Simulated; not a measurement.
VN (NiAs-type structure)

The computed numbers are results of PBE, scalar-relativistic (collinear spin) in a plane-wave PAW code at 420 eV, Γ-centred 14×14×6 mesh, 0.05 eV Gaussian smearing; PAW files: the program's generated set soft_2.

```cif
data_structure
_symmetry_space_group_name_H-M 'P6_3/mmc'
_symmetry_Int_Tables_number 194
_cell_length_a 2.7503
_cell_length_b 2.7503
_cell_length_c 5.3011
_cell_angle_alpha 90.000
_cell_angle_beta 90.000
_cell_angle_gamma 120.000
_cell_volume 34.73
loop_
_atom_site_label
_atom_site_type_symbol
_atom_site_symmetry_multiplicity
_atom_site_Wyckoff_symbol
_atom_site_fract_x
_atom_site_fract_y
_atom_site_fract_z
_atom_site_occupancy
V1 V 2 a 0.00000 0.00000 0.00000 1
N1 N 2 c 0.33333 0.66667 0.25000 1
```

This is a trial structure; measured cells of the compound in the Crystallography Open Database are in space group Fm-3m (rock salt).

Magnetic state: non-magnetic, site spin moments none.

Problem. Which orbitals carry the states at the Fermi level, and how many states are there?

Solution. Within 0.1 eV of it: V 3d 93 % (shares among the projected shells; no valence p shell of V is among them). The density of states at the Fermi level is about 2 states/eV per cell, averaged over 0.3 eV.

Density of states (tetrahedra, averaged over 0.5 eV; states/eV per cell of 4 atoms; energy in eV from the Fermi level):

```json
{"E (eV)": "-7.60", "DOS": "0.60"}
{"E (eV)": "-7.10", "DOS": "1.36"}
{"E (eV)": "-6.60", "DOS": "3.16"}
{"E (eV)": "-6.10", "DOS": "1.86"}
{"E (eV)": "-5.60", "DOS": "2.39"}
{"E (eV)": "-5.10", "DOS": "2.90"}
{"E (eV)": "-4.60", "DOS": "3.35"}
{"E (eV)": "-4.10", "DOS": "3.66"}
{"E (eV)": "-3.60", "DOS": "2.42"}
{"E (eV)": "-3.10", "DOS": "1.28"}
{"E (eV)": "-2.60", "DOS": "0.69"}
{"E (eV)": "-2.10", "DOS": "0.68"}
{"E (eV)": "-1.60", "DOS": "1.19"}
{"E (eV)": "-1.10", "DOS": "1.96"}
{"E (eV)": "-0.60", "DOS": "2.74"}
{"E (eV)": "-0.10", "DOS": "2.11"}
{"E (eV)": "0.40", "DOS": "1.75"}
{"E (eV)": "0.90", "DOS": "2.67"}
{"E (eV)": "1.40", "DOS": "3.44"}
{"E (eV)": "1.90", "DOS": "4.12"}
{"E (eV)": "2.40", "DOS": "6.19"}
{"E (eV)": "2.90", "DOS": "2.00"}
{"E (eV)": "3.40", "DOS": "1.91"}
{"E (eV)": "3.90", "DOS": "2.91"}
{"E (eV)": "4.40", "DOS": "2.78"}
{"E (eV)": "4.90", "DOS": "2.39"}
{"E (eV)": "5.40", "DOS": "1.39"}
{"E (eV)": "5.90", "DOS": "0.00"}
```

Run time: the run behind this (4 atoms in its input, 2 SCF iterations) took 24 s of wall time on 2 threads of Arm Neoverse V2, with a peak memory of 0.49 GiB. Command: `dft run input.yaml --threads 2 --pin off --max-ram 2662MiB --backend cpu --events-out ev --progress --plain --runs-dir out`. The host was shared with other jobs. The program was a development build.
